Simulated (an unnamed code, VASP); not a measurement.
# Cross-check of SiHCF (H-SiC-F chair, 1 layer) between VASP and the unnamed code, part 2 of 2

One calculation is typed for both programs; each brings its own data sets. How far apart do they land? Of the first pair: The structure shown is the start of the unnamed-code relaxation below; VASP solves that cell, so the two are compared at the walk's first step.

VASP 6.6.1 and the unnamed code.

So far: The structure; the unnamed code: relaxation, PBE.

### 3. VASP: single point, PBE, start cell, pair 1

Level of this step: PBE; plane waves and PAW (F, C, Si, H) (VASP).

The same cell, functional, mesh and smearing now go to VASP, with its own data sets.

Lines of VASP's logs that name or quote its potential files are left out.

File INCAR:

```
SYSTEM = SiHCF
PREC = Accurate
ENCUT = 520
EDIFF = 1E-06
NELM = 120
ISMEAR = -1
SIGMA = 0.05
LREAL = .FALSE.
ALGO = Normal
GGA = PE
NBANDS = 14
LORBIT = 11
LWAVE = .FALSE.
LCHARG = .FALSE.
ISIF = 2
LDIPOL = .TRUE.
IDIPOL = 3
DIPOL = 0.5 0.5 0.499
LVHAR = .TRUE.
LASPH = .TRUE.
GGA_COMPAT = .FALSE.
EFERMI = MIDGAP
NELMDL = -8
```

File POSCAR:

```
SiHCF
1.0
    3.0855000000      0.0000000000      0.0000000000
   -1.5427500000      2.6721210000      0.0000000000
    0.0000000000      0.0000000000     18.3733330000
F C Si H
1 1 1 1
Direct
    0.6666666667      0.3333333333      0.4082002977
    0.6666666667      0.3333333333      0.4805878171
    0.3333333334      0.6666666666      0.5145137793
    0.3333333334      0.6666666666      0.5917997023
```

File KPOINTS:

```
Automatic mesh
0
Gamma
12 12 1
0 0 0
```

The projector-augmented-wave data sets are F, C, Si and H (PBE family, release 64).

Started as:

```bash
> mpirun -np 1 vasp_std
```

Numbers of over 12 decimals in the logs are rounded to 6 here.

What it wrote:

```text
[banner, memory and clock lines left out]
running    1 mpi-ranks, on    1 nodes
 distrk:  each k-point on    1 cores,    1 groups
 distr:  one band on    1 cores,    1 groups

 POSCAR found type information on POSCAR F C SiH
 POSCAR found :  4 types and       4 ions
 LDA part: xc-table for (Slater+PW92), standard interpolation
 POSCAR, INCAR and KPOINTS ok, starting setup
 FFT: planning ... GRIDC
 FFT: planning ... GRID_SOFT
 FFT: planning ... GRID
 WAVECAR not read
 entering main loop
       N       E                     dE             d eps       ncg     rms          rms(c)
DAV:   1     0.119693694782E+03    0.11969E+03   -0.60298E+03   540   0.853E+02
DAV:   2    -0.828906185212E+01   -0.12798E+03   -0.11607E+03   838   0.196E+02
DAV:   3    -0.224122652153E+02   -0.14123E+02   -0.13955E+02   716   0.783E+01
DAV:   4    -0.226820330382E+02   -0.26977E+00   -0.26910E+00   686   0.121E+01
DAV:   5    -0.226883081120E+02   -0.62751E-02   -0.62712E-02   726   0.162E+00
DAV:   6    -0.226885033724E+02   -0.19526E-03   -0.19522E-03   670   0.277E-01
DAV:   7    -0.226885122169E+02   -0.88445E-05   -0.88444E-05   728   0.528E-02
DAV:   8    -0.226885125468E+02   -0.32987E-06   -0.32985E-06   648   0.967E-03    0.945E+00
DAV:   9    -0.213099799404E+02    0.13785E+01   -0.18979E+00   688   0.110E+01    0.497E+00
DAV:  10    -0.210872369500E+02    0.22274E+00   -0.55548E-01   736   0.546E+00    0.150E+00
DAV:  11    -0.210648501479E+02    0.22387E-01   -0.61096E-02   706   0.187E+00    0.545E-01
DAV:  12    -0.210609099135E+02    0.39402E-02   -0.79710E-03   700   0.671E-01    0.162E-01
DAV:  13    -0.210599083440E+02    0.10016E-02   -0.93771E-04   708   0.337E-01    0.836E-02
DAV:  14    -0.210592263368E+02    0.68201E-03   -0.48340E-04   706   0.190E-01    0.373E-02
[...]
DAV:  19    -0.210598099410E+02   -0.70720E-04   -0.88919E-06   628   0.281E-02    0.332E-03
DAV:  20    -0.210598312001E+02   -0.21259E-04   -0.14624E-06   528   0.102E-02    0.233E-03
DAV:  21    -0.210598783688E+02   -0.47169E-04   -0.37654E-06   598   0.114E-02    0.193E-03
DAV:  22    -0.210598922373E+02   -0.13868E-04   -0.51844E-07   532   0.643E-03    0.874E-04
DAV:  23    -0.210599025154E+02   -0.10278E-04   -0.33463E-07   482   0.490E-03    0.762E-04
DAV:  24    -0.210599055221E+02   -0.30068E-05   -0.10402E-07   512   0.202E-03    0.475E-04
DAV:  25    -0.210599074662E+02   -0.19441E-05   -0.52591E-08   464   0.181E-03    0.433E-04
DAV:  26    -0.210599081746E+02   -0.70841E-06   -0.18863E-08   434   0.825E-04
   1 F= -.21059908E+02 E0= -.21059908E+02  d E =-.435670E-12
```

From OUTCAR (step 3):

```text
ion  position               nearest neighbor table
   1  0.667  0.333  0.408-   2 1.33
   2  0.667  0.333  0.481-   1 1.33   3 1.89   3 1.89   3 1.89
   3  0.333  0.667  0.515-   4 1.42   2 1.89   2 1.89   2 1.89
   4  0.333  0.667  0.592-   3 1.42

  LATTYP: Found a hexagonal cell.
 ALAT       =     3.0855000000
 C/A-ratio  =     5.9547344029

 Subroutine GETGRP returns: Found  6 space group operations
 (whereof  6 operations were pure point group operations)

The static configuration has the point symmetry C_3v.

 Found     19 irreducible k-points:

   k-points           NKPTS =     19   k-points in BZ     NKDIM =     19   number of bands    NBANDS=     14

   dimension x,y,z NGX =    24 NGY =   24 NGZ =  140
   dimension x,y,z NGXF=    48 NGYF=   48 NGZF=  280

   ENCUT  =  520.0 eV  38.22 Ry    6.18 a.u.   5.74  5.74 34.16*2*pi/ulx,y,z

   NELECT =      16.0000    total number of electrons

 k-points in reciprocal lattice and weights: Automatic mesh
   0.00000000  0.00000000  0.00000000       0.007
   0.08333333 -0.00000000  0.00000000       0.042
   0.16666667  0.00000000  0.00000000       0.042
   0.25000000 -0.00000000  0.00000000       0.042
   0.33333333  0.00000000  0.00000000       0.042
   0.41666667 -0.00000000  0.00000000       0.042
   0.50000000 -0.00000000  0.00000000       0.021
   0.08333333  0.08333333  0.00000000       0.042
   0.16666667  0.08333333  0.00000000       0.083
[...]
0.33333333  0.25000000  0.00000000       0.083
   0.33333333  0.33333333  0.00000000       0.014

 dipolmoment           0.000000      0.000000     -0.092243 electrons x Angstroem

 average (electrostatic) potential at core
       1 -83.7897       2 -58.1828       3 -91.7662       4 -39.9136

 E-fermi :  -1.8915

 k-point     1 :       0.0000    0.0000    0.0000
  band No.  band energies     occupation
    ...
      4      -8.6754      2.00000
      5      -8.6754      2.00000
      6      -8.1814      2.00000
      7      -3.1791      2.00000
      8      -3.1791      2.00000
      9      -0.6038      0.00000
     10       1.0662      0.00000
     11       2.4069      0.00000
     12       3.2881      0.00000
     13       3.9577      0.00000
    ...

 k-point     2 :       0.0833   -0.0000    0.0000
  band No.  band energies     occupation
    ...
      4      -8.8669      2.00000
      5      -8.7115      2.00000
      6      -8.0926      2.00000
      7      -3.6397      2.00000
      8      -3.3031      2.00000
      9      -0.3315      0.00000
     10       1.2209      0.00000
     11       2.5488      0.00000
     12       3.4048      0.00000
     13       3.6090      0.00000
    ...

 k-point     3 :       0.1667    0.0000    0.0000
  band No.  band energies     occupation
    ...
      4      -9.2870      2.00000
      5      -8.8095      2.00000
      6      -7.9707      2.00000
      7      -4.5874      2.00000
      8      -3.6007      2.00000
      9       0.1636      0.00000
     10       1.5193      0.00000
     11       2.7719      0.00000
     12       3.1208      0.00000
     13       4.0113      0.00000
    ...

  Total        1.8554821      1.8554816      8.0353262      0.0000000      0.0000000      0.0000000
  in kB       19.6244609     19.6244552     84.9854306      0.0000000      0.0000000      0.0000000
  external PRESSURE =      41.4114489 kB  Pullay stress =       0.0000000 kB

  energy-cutoff  :      520.00
  volume of cell :      151.48
      direct lattice vectors                 reciprocal lattice vectors
     3.085500000  0.000000000  0.000000000     0.324096581  0.187117275  0.000000000
    -1.542750000  2.672121000  0.000000000     0.000000000  0.374234550  0.000000000
     0.000000000  0.000000000 18.373333000     0.000000000  0.000000000  0.054426706

 POSITION                                       TOTAL-FORCE (eV/Angst)
 -----------------------------------------------------------------------------------
      1.54275      0.89071      7.50000         0.000000      0.000000     -4.128084
      1.54275      0.89071      8.83000        -0.000000     -0.000000      3.444457
      0.00000      1.78141      9.45333         0.000000      0.000000     -0.852794
      0.00000      1.78141     10.87333         0.000000      0.000000      1.536421
 -----------------------------------------------------------------------------------
    total drift:                               -0.000000      0.000008      0.001240

  FREE ENERGIE OF THE ION-ELECTRON SYSTEM (eV)
  ---------------------------------------------------
  free  energy   TOTEN  =       -21.0599081746 eV

  energy  without entropy=      -21.0599081746  energy(sigma->0) =      -21.05990817

 vacuum level on the upper side and lower side of the slab         1.536         3.560

 total charge
# of ion       s       p       d       tot
------------------------------------------
    1        1.750   4.395   0.000   6.145
    2        0.833   1.685   0.000   2.519
    3        0.743   1.052   0.000   1.795
    4        0.610   0.017   0.000   0.626
--------------------------------------------------
tot          3.935   7.149   0.000  11.084

[... 3 further parts left out ...]
```

### 4. Side by side

Known differences besides the potentials themselves: the cutoff is 420 eV in the unnamed code and 520 eV in VASP. Total energies have different zeros and are not compared.

Forces (eV/Å; atoms numbered as in POSCAR):

| atom | unnamed code x, y, z | VASP x, y, z |
| --- | --- | --- |
| F1 | 0.000, 0.000, -3.685 | 0.000, 0.000, -4.128 |
| C2 | 0.000, 0.000, 3.012 | 0.000, 0.000, 3.444 |
| Si3 | 0.000, 0.000, -0.881 | 0.000, 0.000, -0.853 |
| H4 | 0.000, 0.000, 1.554 | 0.000, 0.000, 1.536 |

The forces differ by 179 meV/Å r.m.s., which is 11.0 % of the r.m.s. force of 1.633 eV/Å (both taken over all components). Where the cell holds vacuum, a pressure given here is an average over it and none of the material.

### 5. The unnamed code: relaxation, PBE

This run makes the geometry at which the two programs are then compared.

The structure compared here is the end of the unnamed-code relaxation.

This is the run of step 2 again, met here at its other cell.

### 6. VASP: single point, PBE, cell relaxed in part, pair 2

The same cell, functional, mesh and smearing now go to VASP, with its own data sets.

INCAR: that of step 3 with these lines changed.

```diff
@@ -2,3 +2,3 @@
 PREC = Accurate
-ENCUT = 520
+ENCUT = 600
 EDIFF = 1E-06
```

File POSCAR:

```
SiHCF
1.0
    3.1585905936      0.0000000000      0.0000000000
   -1.5792952968      2.7354196942      0.0000000000
    0.0000000000      0.0000000000     18.3733333333
F C Si H
1 1 1 1
Direct
    0.6666666667      0.3333333333      0.4041150916
    0.6666666667      0.3333333333      0.4818273052
    0.3333333334      0.6666666666      0.5137865487
    0.3333333334      0.6666666666      0.5953726509
```

KPOINTS is that of step 3.

Started as:

```bash
> mpirun -np 1 vasp_std
```

What it wrote:

```text
[... set-up lines as in an earlier step ...]
 entering main loop
       N       E                     dE             d eps       ncg     rms          rms(c)
DAV:   1     0.130126264948E+03    0.13013E+03   -0.61139E+03   532   0.946E+02
DAV:   2    -0.728744915343E+01   -0.13741E+03   -0.12465E+03   874   0.199E+02
DAV:   3    -0.224212079106E+02   -0.15134E+02   -0.14934E+02   736   0.825E+01
DAV:   4    -0.227453819393E+02   -0.32417E+00   -0.32316E+00   690   0.135E+01
[...]
DAV:  24    -0.213529048369E+02   -0.23273E-05   -0.57203E-08   554   0.111E-03    0.186E-04
DAV:  25    -0.213529067534E+02   -0.19165E-05   -0.55133E-08   440   0.116E-03    0.160E-04
DAV:  26    -0.213529071976E+02   -0.44422E-06   -0.61255E-09   590   0.458E-04
   1 F= -.21352907E+02 E0= -.21352907E+02  d E =-.162556E-12
```

OUTCAR, selected parts (step 6):

```text
  Total       -0.0676132     -0.0676132      0.2959937     -0.0000000      0.0000000      0.0000000
  in kB       -0.6823970     -0.6823970      2.9873619     -0.0000000      0.0000000      0.0000000
  external PRESSURE =       0.5408560 kB  Pullay stress =       0.0000000 kB

 POSITION                                       TOTAL-FORCE (eV/Angst)
 -----------------------------------------------------------------------------------
      1.57930      0.91181      7.42494        -0.000000     -0.000000     -0.277354
      1.57930      0.91181      8.85277         0.000000      0.000000      0.272501
      0.00000      1.82361      9.43997        -0.000000      0.000000      0.016029
      0.00000      1.82361     10.93898        -0.000000      0.000000     -0.011176
 -----------------------------------------------------------------------------------
    total drift:                               -0.000000      0.000000      0.000473

  FREE ENERGIE OF THE ION-ELECTRON SYSTEM (eV)
  ---------------------------------------------------
  free  energy   TOTEN  =       -21.3529071976 eV

  energy  without entropy=      -21.3529071976  energy(sigma->0) =      -21.35290720

[... 1 part as in an earlier step ...]

[... 2 further parts left out ...]
[key lines of the parts left out:]
E-fermi :  -2.5700
```

### 7. Comparison

What differs besides the data sets and the points named for the pairs above, as far as they apply: the cutoff is 420 eV in the unnamed code and 600 eV in VASP; the unnamed code's pressure holds a Pulay correction, VASP's none. Total energies have different zeros and are not compared.

Compared:

| quantity | unnamed code | VASP | difference |
| --- | --- | --- | --- |
| pressure (GPa) | 0.01 | 0.05 | -0.04 |
| gap on the k mesh (eV) | 2.692 | 2.682 | +0.010 |

Forces (eV/Å; atoms numbered as in POSCAR):

| atom | unnamed code x, y, z | VASP x, y, z |
| --- | --- | --- |
| F1 | 0.000, 0.000, 0.001 | 0.000, 0.000, -0.277 |
| C2 | 0.000, 0.000, -0.001 | 0.000, 0.000, 0.273 |
| Si3 | 0.000, 0.000, -0.003 | 0.000, 0.000, 0.016 |
| H4 | 0.000, 0.000, 0.003 | 0.000, 0.000, -0.011 |

The forces differ by 113 meV/Å r.m.s., where the r.m.s. force is 0.001 eV/Å in the unnamed code and 0.112 eV/Å in VASP: the atoms lie near their places of rest in the unnamed code, so a percentage would say little (all taken over all components). A gap on the mesh is an upper bound, since the band edges may lie between its points. Where the cell holds vacuum, a pressure given here is an average over it and none of the material.

### 8. Outcome

```json
{
  "r.m.s. force difference (single point, PBE, start cell, pair 1)": "11 % of the r.m.s. force",
  "r.m.s. force difference (single point, PBE, cell relaxed in part, pair 2)": "113 meV/Å"
}
```

In words: The r.m.s. force difference is 113 meV/Å (single point, PBE, cell relaxed in part, pair 2), beyond the 12 meV/Å picked in this series as the mark of a large difference. What causes the difference of the single point, PBE, start cell, pair 1 pair stays open here. What causes the difference of the single point, PBE, cell relaxed in part, pair 2 pair stays open here. How closely two codes agree says nothing of how well the functional describes the real material.

[Lines on the potential files, build, host, timing and source positions are cut from VASP's logs without a mark.]

[Logs are printed without paths, hosts, clocks, repeated set-up lines and the standing remarks that a program may print on its own settings, such as how far it seeks lower states.]

[Hosts, paths, dates, database ids (printed as entryN), source tags and the programs' standing remarks are cut or masked in the printed files.]

[VASP runs that did not converge can be left out without a line of their own.]
